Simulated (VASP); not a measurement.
**ZnF2: single point with PBE**

ZnF2, a sheet with vacuum:

```
Zn F
1.0
     4.04785    0.26050    0.00000
    -0.83885    3.96854    0.00000
     0.00000    0.00000   23.80000
Zn F
1 2
Direct
  0.50000 0.50000 0.29412
  0.21374 0.78626 0.29412
  0.78626 0.21374 0.29412
```

The cell was built by a generator and needn't be a form met in nature.

```json
{"Program": "VASP 6.6.1", "Task": "single point", "Functional": "PBE", "Potentials or basis": "VASP PAW PBE potentials, release 64 (Zn, F)", "Cutoff": "520 eV", "k mesh": "4 × 4 × 1", "Occupations": "gaussian, width 0.1 eV", "Spin": "no spin polarisation"}
```

```yaml
Largest_force: 0.256 eV/Å
Band_gap_on_the_k_mesh: 3.89 eV, indirect (least direct gap 4.31 eV)
```

Forces in eV/Å, atoms in the order of the input:
```
Zn   0.000  0.000  0.000
F   -0.204  0.155  0.000
F    0.204 -0.155  0.000
```

Levels at points of the mesh, in eV from the valence-band top:
```
           k point  band 10  band 11  band 12  band 13  band 14  band 15  band 16  band 17
(0.00, 0.00, 0.00)    -1.59    -1.24    -0.56    -0.43     3.89     6.24     7.10     7.53
(0.50, 0.00, 0.00)    -1.41    -1.40    -0.90    -0.59     5.67     7.21     7.73     9.10
(0.50, 0.50, 0.00)    -1.74    -1.31    -0.84     0.00     6.33     7.57     9.37     9.84
```

Wall time 64 s on 1 thread of AMD EPYC 9R14 (Zen 4), with other jobs on the host, peak memory 0.37 GiB.

PBE gaps usually lie below the measured ones, often by a third to a half.
